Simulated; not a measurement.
# GeS: a single-point run

Wanted: a converged single-point run for GeS, and a check of what comes out. The structure is shown as the input types it. The cell is built on a prototype (rocksalt) and needn't be the phase found in nature.

Computed with an electronic-structure code (density functional or hybrid calculation with the settings of its input, plane waves (as first typed), unless a step's input says otherwise).

3 further runs of the same task are left out: 1 for a known fault of the program, 2 that didn't finish.

## Step 1: The system as given

Symmetry: Fm-3m, No. 225, cubic system. Conventional cell: a = 5.393 Å, b = 5.393 Å, c = 5.393 Å, α = 90.00°, β = 90.00°, γ = 90.00°. Ge (site symmetry m-3m) is surrounded by 6 S at 2.70 Å. S (site symmetry m-3m) is surrounded by 6 Ge at 2.70 Å.

As a file:

```cif
data_structure
_symmetry_space_group_name_H-M 'P 1'
_symmetry_Int_Tables_number 1
_cell_length_a 3.8137
_cell_length_b 3.8137
_cell_length_c 3.8137
_cell_angle_alpha 60.000
_cell_angle_beta 60.000
_cell_angle_gamma 60.000
_cell_volume 39.22
loop_
_atom_site_label
_atom_site_type_symbol
_atom_site_fract_x
_atom_site_fract_y
_atom_site_fract_z
_atom_site_occupancy
Ge1 Ge 0.00000 0.00000 0.00000 1
S1 S 0.50000 0.50000 0.50000 1
```

## Step 2: The run

input.yaml reads:

```yaml
crystal:
  lattice:
    - [0.0, 2.696718612, 2.696718612]
    - [2.696718612, 0.0, 2.696718612]
    - [2.696718612, 2.696718612, 0.0]
  atoms:
    - { symbol: Ge, position: [0.0, 0.0, 0.0] }
    - { symbol: S, position: [0.5, 0.5, 0.5] }
kpoints:
  mp_grid: { grid: [4, 4, 4] }
hamiltonian:
  xc: hse06
scf:
  occupations: { method: fixed }
  n_extra_bands: 4
  n_bands: 12
output:
  forces: true
  stress: true
  eigenvalues: true
```

Launch:

```
$ dft run input.yaml --threads 4 --pin off --max-ram 3686MiB --backend cpu --events-out ev --progress --plain --runs-dir out
```

What happens when this is run?

Nothing was computed: the input was turned down at the start. Its message: «line 16 column 3: unknown field `n_bands`, expected one of max_iter, algorithm, n_extra_bands, self_checks, convergence, ...»

The suspect setting: scf.n_bands is 12. The key belongs to a different code's input format, or to another block.

The cure: delete scf.n_bands.
